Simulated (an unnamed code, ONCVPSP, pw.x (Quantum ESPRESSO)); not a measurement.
Equation-of-state test of one ONCV potential (tungsten)

```
Element                 : W
Generator               : ONCVPSP 4.0.1.1 (patched build)
Type                    : optimised norm-conserving Vanderbilt (ONCV)
Functional              : PBE
Relativity              : scalar-relativistic
Frozen core             : [Kr] 4d10 4f14
Valence charge          : 14
Reference configuration : 5s2 5p6 5d4 6s2
Partial waves           : 5s+6s: rc 2.00 bohr, ncon 3, nbas 7, qcut 5.8 1/bohr, 2 projectors; 5p: rc 1.60 bohr, ncon 4, nbas 8, qcut 7.3 1/bohr, 2 projectors, debl 2.7 Ha; 5d: rc 2.80 bohr, ncon 4, nbas 8, qcut 4.5 1/bohr, 2 projectors, debl 2.6 Ha
Local potential         : polynomial inside 1.25 bohr (lpopt 5, dvloc0 1 Ha)
Core correction         : polynomial model core, fcfact 0.5
```

Crystal test: fcc W in pw.x 7.5, no spin, 14³ k-points, Fermi–Dirac smearing 0.01 Ry, cutoffs 60/240 Ry. The reference is all-electron LAPW (unnamed code) with the same functional, mesh and smearing; V0 and B0 come from Birch–Murnaghan fits to the pressures at five volumes. Errors are pseudo minus all-electron; Δ is the rms difference of the E(V) curves that follow from these fits, minima aligned, over ±6 % about the mean V0. Mesh and smearing are coarse, so the numbers serve the comparison and aren't converged zero-temperature values; the lattice is a test structure that the element need not adopt.

```
V (Å³/atom)  P all-electron (GPa)  P pseudo (GPa)
     15.654                 15.90           12.23
     16.066                  7.42            4.31
     16.478                 -0.06           -2.73
     16.890                 -6.66           -8.91
     17.302                -12.47          -14.39
```

All-electron: a0 = 4.039 Å (V0 = 16.47 Å³/atom), B0 = 280.9 GPa.

Pseudopotential: mean pressure error (GPa): -2.73; a0 (Å): 4.026; a0 error (%): -0.33; B0 error (%): -2.4; Δ (meV/atom): 10.0.

Question: At the middle volume, how do free energy and pressure move when the wave cutoff is lowered (ecutrho kept at four times it)?

Answer:

```
cutoff (Ry)  shift of F (meV/atom)  shift of P (GPa)
         27                 +914.6             +4.13
         36                 +366.8            -14.03
         48                  +28.1             -2.64
```

The run at the middle volume (104 k-points, 7 iterations) took about 17 s on one core of a shared host (Neoverse-V2, 96 threads, 742 GiB, load 84).
